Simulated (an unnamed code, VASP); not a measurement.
## AlGaAs2 in two plane-wave programs

Aim: how closely do two programs agree when they are given the same cell, functional and k mesh? The cell is taken from a series of runs on this material, whose earlier steps may have relaxed, scaled, displaced or heated it; both programs get it as it stands.

Method: plane waves, with VASP 6.6.1 beside it; PBEsol, spin-orbit coupling, in the unnamed code.

### 1. Set-up

The cell holds 24 atoms: 6 Ga, 12 As and 6 Al. Its edges and angles: a = 4.012 Å, b = 4.012 Å, c = 33.928 Å, α = 90.0°, β = 90.0°, γ = 90.0°. It derives from GaAs. The structure's axis is c.

### 2. The unnamed code: single point, PBEsol, spin-orbit coupling

The unnamed code runs on its PAW fully relativistic soft_1 files.

With cell and atoms fixed, the geometry can't cause a difference; cores, projectors, grids and the points listed under the comparison can.

Input file input.yaml:

```yaml
crystal:
  lattice:
    - [4.0116911607, 0.0, 0.0]
    - [0.0, 4.0117021963, 0.0]
    - [0.0, 0.0, 33.9276930296]
  atoms:
    - { symbol: Ga, position: [0.0, 0.0, 0.0211515738] }
    - { symbol: As, position: [0.5, 0.0, 0.0626994558] }
    - { symbol: Ga, position: [0.5, 0.5, 0.1042317832] }
    - { symbol: As, position: [0.0, 0.5, 0.1457776209] }
    - { symbol: Ga, position: [0.0, 0.0, 0.1873287642] }
    - { symbol: As, position: [0.5, 0.0, 0.2288787693] }
    - { symbol: Ga, position: [0.5, 0.5, 0.2704285989] }
    - { symbol: As, position: [0.0, 0.5, 0.3119798488] }
    - { symbol: Ga, position: [0.0, 0.0, 0.3535255829] }
    - { symbol: As, position: [0.5, 0.0, 0.3950582825] }
    - { symbol: Ga, position: [0.5, 0.5, 0.4366063146] }
    - { symbol: As, position: [0.0, 0.5, 0.4783031048] }
    - { symbol: Al, position: [0.0, 0.0, 0.5199538592] }
    - { symbol: As, position: [0.5, 0.0, 0.561730503] }
    - { symbol: Al, position: [0.5, 0.5, 0.603517882] }
    - { symbol: As, position: [0.0, 0.5, 0.6453092282] }
    - { symbol: Al, position: [0.0, 0.0, 0.6870934764] }
    - { symbol: As, position: [0.5, 0.0, 0.7288794005] }
    - { symbol: Al, position: [0.5, 0.5, 0.7706651838] }
    - { symbol: As, position: [0.0, 0.5, 0.812449601] }
    - { symbol: Al, position: [0.0, 0.0, 0.8542407918] }
    - { symbol: As, position: [0.5, 0.0, 0.8960282068] }
    - { symbol: Al, position: [0.5, 0.5, 0.937804448] }
    - { symbol: As, position: [0.0, 0.5, 0.9794550753] }
kpoints:
  mp_grid: { grid: [6, 6, 2] }
  band_path:
    path:
      - [0.0, 0.0, 0.0]
      - [0.5, 0.0, 0.0]
      - [0.5, 0.5, 0.0]
      - [0.0, 0.5, 0.0]
      - [0.0, 0.0, 0.5]
      - [0.5, 0.0, 0.5]
      - [0.5, 0.5, 0.5]
      - [0.0, 0.5, 0.5]
    npoints: 1
hamiltonian:
  xc: pbesol
  pseudopotentials: { kind: paw_fr, paw: { folder: "./paw" } }
scf:
  occupations: { method: fermi_dirac, width: 0.02 }
  n_extra_bands: 24
magnetization:
  noncollinear: true
  spin_orbit: true
output:
  eigenvalues: true
  forces: true
  stress: true
```

Launch:

```sh
dft run input.yaml --threads 3 --pin off --max-ram 92160MiB --backend cuda --events-out ev --progress --plain --runs-dir out --devices 1 --max-vram 13GiB
```

What it wrote:

```text
Warning: the atoms were moved onto the symmetric positions of the space group found under crystal.symmetry.tolerance 1.0e-5 (fractional; no operation is sought that the atoms, as they stand in a round, miss by more than twice it, and no atom is moved by as much as it), and the run uses the moved positions. Before a round's move an operation carried an atom to 2.54e-5 Å from where it should land, the largest such dist [...]
Warning: <dir> the record states the generating functional pbe (its physics header spells it `PBE`), which answers neither for hamiltonian.xc's functional nor for the pbesol family's — results may be inconsistent (PPs are generated against a specific XC)
Warning: <dir> the record states the generating functional pbe (its physics header spells it `PBE`), which answers neither for hamiltonian.xc's functional nor for the pbesol family's — results may be inconsistent (PPs are generated against a specific XC)
Warning: <dir> the record states the generating functional pbe (its physics header spells it `PBE`), which answers neither for hamiltonian.xc's functional nor for the pbesol family's — results may be inconsistent (PPs are generated against a specific XC)
scf.n_extra_bands = 24 over 276 filled bands (N_el = 276.0): the run solves 300 bands
GPUs: using 1 of 1 available (devices: 1).
Engine: dft, x86_64-unknown-linux-gnu
Pseudopotentials: kind: paw_fr
[...]
k-point 2: bands = ["-28.5147", "-28.5147", "-28.5147", "-28.5146", "-28.5138", "-28.5138", "-28.5138", "-28.5137", "-28.5115", "-28.5115", "-28.5115", "-28.5114", "-28.5106", "-28.5105", "-28.5103", "-28.5102", "-28.5102", "-28.5102", "-28.5093", "-28.5093", "-28.3723", "-28.3723", "-28.3723", "-28.3722", "-28.3521", "-28.3521", "-28.3521", "-28.3520", "-28.2409", "-28.2409", "-28.2404", "-28.2404", "-28.2403", "- [...]
  k-point 19: bands = ["-28.5146", "-28.5146", "-28.5146", "-28.5146", "-28.5133", "-28.5133", "-28.5133", "-28.5133", "-28.5114", "-28.5114", "-28.5114", "-28.5114", "-28.5106", "-28.5106", "-28.5098", "-28.5098", "-28.5098", "-28.5098", "-28.5089", "-28.5089", "-28.3720", "-28.3720", "-28.3720", "-28.3720", "-28.3518", "-28.3518", "-28.3518", "-28.3518", "-28.2407", "-28.2407", "-28.2403", "-28.2403", "-28.2403", " [...]
```

Wall time 24 s (1 × NVIDIA H100 80GB HBM3 (shared by up to 6 runs) with 3 threads of AMD EPYC 7R13 (Zen 3), shared host); peak memory 2 GiB.

### 3. VASP: single point, PBEsol, spin-orbit coupling

The same cell, functional, mesh and smearing now go to VASP, with its own data sets.

Lines of VASP's logs that name or quote its potential files are left out.

Input file INCAR:

```
SYSTEM = AlGaAs2
PREC = Accurate
ENCUT = 500
EDIFF = 1E-06
NELM = 200
ISMEAR = -1
SIGMA = 0.02
LREAL = .FALSE.
ALGO = Normal
GGA = PS
LNONCOLLINEAR = .TRUE.
MAGMOM = 0 0 0 0 0 0 0 0 0 0 0 0 0 0 0 0 0 0 0 0 0 0 0 0 0 0 0 0 0 0 0 0 0 0 0 0 0 0 0 0 0 0 0 0 0 0 0 0 0 0 0 0 0 0 0 0 0 0 0 0 0 0 0 0 0 0 0 0 0 0 0 0
NBANDS = 204
GGA_COMPAT = .FALSE.
LASPH = .TRUE.
LSORBIT = .TRUE.
LORBIT = 11
LWAVE = .FALSE.
LCHARG = .FALSE.
ISIF = 2
EFERMI = MIDGAP
KPAR = 4
```

Input file POSCAR:

```
AlGaAs2
1.0
    4.0116911607      0.0000000000      0.0000000000
    0.0000000000      4.0117021963      0.0000000000
    0.0000000000      0.0000000000     33.9276930296
Ga As Al
6 12 6
Direct
    0.0000000000      0.0000000000      0.0211515738
    0.5000000000      0.5000000000      0.1042320443
    0.0000000000      0.0000000000      0.1873290268
    0.5000000000      0.5000000000      0.2704288615
    0.0000000000      0.0000000000      0.3535258440
    0.5000000000      0.5000000000      0.4366063146
    0.5000000000      0.0000000000      0.0626995308
    0.0000000000      0.5000000000      0.1457778302
    0.5000000000      0.0000000000      0.2288789442
    0.0000000000      0.5000000000      0.3119800581
    0.5000000000      0.0000000000      0.3950583575
    0.0000000000      0.5000000000      0.4783029589
    0.5000000000      0.0000000000      0.5617300923
    0.0000000000      0.5000000000      0.6453087578
    0.5000000000      0.0000000000      0.7288789442
    0.0000000000      0.5000000000      0.8124491306
    0.5000000000      0.0000000000      0.8960277961
    0.0000000000      0.5000000000      0.9794549294
    0.0000000000      0.0000000000      0.5199536498
    0.5000000000      0.5000000000      0.6035174893
    0.0000000000      0.0000000000      0.6870930905
    0.5000000000      0.5000000000      0.7706647979
    0.0000000000      0.0000000000      0.8542403991
    0.5000000000      0.5000000000      0.9378042386
```

Input file KPOINTS:

```
Automatic mesh
0
Gamma
6 6 2
0 0 0
```

Potentials, in the order of the species: Ga_d, As and Al (PBE family, release 64).

Launch:

```sh
mpirun -np 4 vasp_ncl
```

What it wrote:

```text
[banner, memory and clock lines left out]
running    4 mpi-ranks, on    1 nodes
 distrk:  each k-point on    1 cores,    4 groups
 distr:  one band on    1 cores,    1 groups

 POSCAR found type information on POSCAR GaAsAl
 POSCAR found :  3 types and      24 ions
|                                                                             |
|               ----> ADVICE to this user running VASP <----                  |
|                                                                             |
|     You have a (more or less) 'large supercell' and for larger cells it     |
|     might be more efficient to use real-space projection operators.         |
|     Therefore, try LREAL= Auto in the INCAR file.                           |
|     Mind: For very accurate calculation, you might also keep the            |
|     reciprocal projection scheme (i.e. LREAL=.FALSE.).                      |
|                                                                             |

|                                                                             |
|               ----> ADVICE to this user running VASP <----                  |
|                                                                             |
|     You enforced a specific xc type in the INCAR file but a different       |
|     [... a line on the potential file left out ...]
|     I HOPE YOU KNOW WHAT YOU ARE DOING!                                     |
|                                                                             |

 LDA part: xc-table for (Slater+PW92), standard interpolation
 POSCAR, INCAR and KPOINTS ok, starting setup
 FFT: planning ... GRIDC
 FFT: planning ... GRID_SOFT
 FFT: planning ... GRID
 WAVECAR not read
 entering main loop
       N       E                     dE             d eps       ncg     rms          rms(c)
DAV:   1     0.147374857658E+04    0.14737E+04   -0.56494E+04  8168   0.170E+03
DAV:   2     0.218132531449E+03   -0.12556E+04   -0.11970E+04  8720   0.450E+02
DAV:   3    -0.835750299304E+02   -0.30171E+03   -0.27567E+03 10432   0.177E+02
DAV:   4    -0.115368621375E+03   -0.31794E+02   -0.31017E+02 10240   0.536E+01
DAV:   5    -0.117805113660E+03   -0.24365E+01   -0.24247E+01 12360   0.163E+01    0.110E+01
DAV:   6    -0.115478634885E+03    0.23265E+01   -0.34033E+00 11404   0.117E+01    0.607E+00
DAV:   7    -0.115055083490E+03    0.42355E+00   -0.30703E+00  9940   0.492E+00    0.168E+00
DAV:   8    -0.115028917327E+03    0.26166E-01   -0.39017E-01 10224   0.456E+00    0.470E-01
DAV:   9    -0.115031376100E+03   -0.24588E-02   -0.49239E-02 10340   0.202E+00    0.192E-01
DAV:  10    -0.115032597037E+03   -0.12209E-02   -0.13500E-02 11140   0.606E-01    0.107E-01
DAV:  11    -0.115032918629E+03   -0.32159E-03   -0.13027E-03  9544   0.335E-01    0.557E-02
DAV:  12    -0.115033157568E+03   -0.23894E-03   -0.63703E-04  9208   0.256E-01    0.158E-02
DAV:  13    -0.115033183468E+03   -0.25901E-04   -0.22405E-04  9916   0.153E-01    0.953E-03
DAV:  14    -0.115033201464E+03   -0.17995E-04   -0.18258E-04 11568   0.649E-02    0.564E-03
DAV:  15    -0.115033202160E+03   -0.69642E-06   -0.14346E-05  9820   0.547E-02    0.233E-03
DAV:  16    -0.115033203083E+03   -0.92298E-06   -0.70049E-06  7960   0.140E-02
   1 F= -.11503320E+03 E0= -.11503320E+03  d E =-.201547E-10  mag=     0.0000     0.0000    -0.0000
```

(Continued in part 2 of 2.)

[Lines on the potential files, build, host, timing and source positions are cut from VASP's logs without a mark.]

[Logs are printed without paths, hosts, clocks, repeated set-up lines and the standing remarks that a program may print on its own settings, such as how far it seeks lower states.]

[Hosts, paths, dates, database ids (printed as entryN), source tags and the programs' standing remarks are cut or masked in the printed files.]

[VASP runs that did not converge can be left out without a line of their own.]
